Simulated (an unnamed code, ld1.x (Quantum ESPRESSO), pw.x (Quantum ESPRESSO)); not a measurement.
**From atom to crystal: TM potential for rubidium**

- Element: Rb (Z = 37)
- Generator: ld1.x (Quantum ESPRESSO) 7.5
- Type: norm-conserving Troullier–Martins (Kleinman–Bylander form)
- Functional: PBE
- Relativity: scalar-relativistic
- Frozen core: [Kr]
- Valence charge: 1
- Reference configuration: 5s1 5p0
- Partial waves: 5s (bound): rc 3.75 bohr; 5p (bound, empty): rc 3.20 bohr; 4d channel at -0.1 Ry: rc 3.30 bohr
- Local potential: the d channel
- Core correction: none

Crystal test: fcc Rb in pw.x 7.5, no spin, 8³ k-points, Fermi–Dirac smearing 0.01 Ry, cutoffs 35/140 Ry. The reference is all-electron LAPW (unnamed code) with the same functional, mesh and smearing; V0 and B0 come from Birch–Murnaghan fits to the pressures at five volumes. Errors are pseudo minus all-electron; Δ is the rms difference of the E(V) curves that follow from these fits, minima aligned, over ±6 % about the mean V0. Mesh and smearing are coarse, so the numbers serve the comparison and aren't converged zero-temperature values; the lattice is a test structure that the element need not adopt.

```csv
V (Å³/atom),P all-electron (GPa),P pseudo (GPa)
87.503,0.15,-0.02
89.805,0.07,-0.02
92.108,-0.00,-0.02
94.411,-0.07,-0.02
96.713,-0.12,-0.01
```

All-electron: a0 = 7.166 Å (V0 = 91.99 Å³/atom), B0 = 2.7 GPa.

Pseudopotential: mean pressure error (GPa): -0.02. The pressure does not cross zero within the volumes sampled, so no fit is given. The pseudo pressure rises with volume over part of the range, a mechanical instability. Note: ghost states, extra bound levels that the all-electron valence spectrum of the same l lacks: s at -16.0 eV, p at -0.42 eV. A true bound ghost makes a file unfit for plane-wave use. Atomic configuration tests: 1 of 2 tests not solved or not reliable.

Task: At the middle volume, how do free energy and pressure move when the wave cutoff is lowered (ecutrho kept at four times it)?

Result:

```csv
cutoff (Ry),shift of F (meV/atom),shift of P (GPa)
16,+19.9,-0.00
21,+11.6,-0.04
28,+2.6,-0.01
```

The run at the middle volume (29 k-points, 9 iterations) took about 7.9 s on one core of a shared host (Neoverse-V2, 96 threads, 742 GiB, load 64).
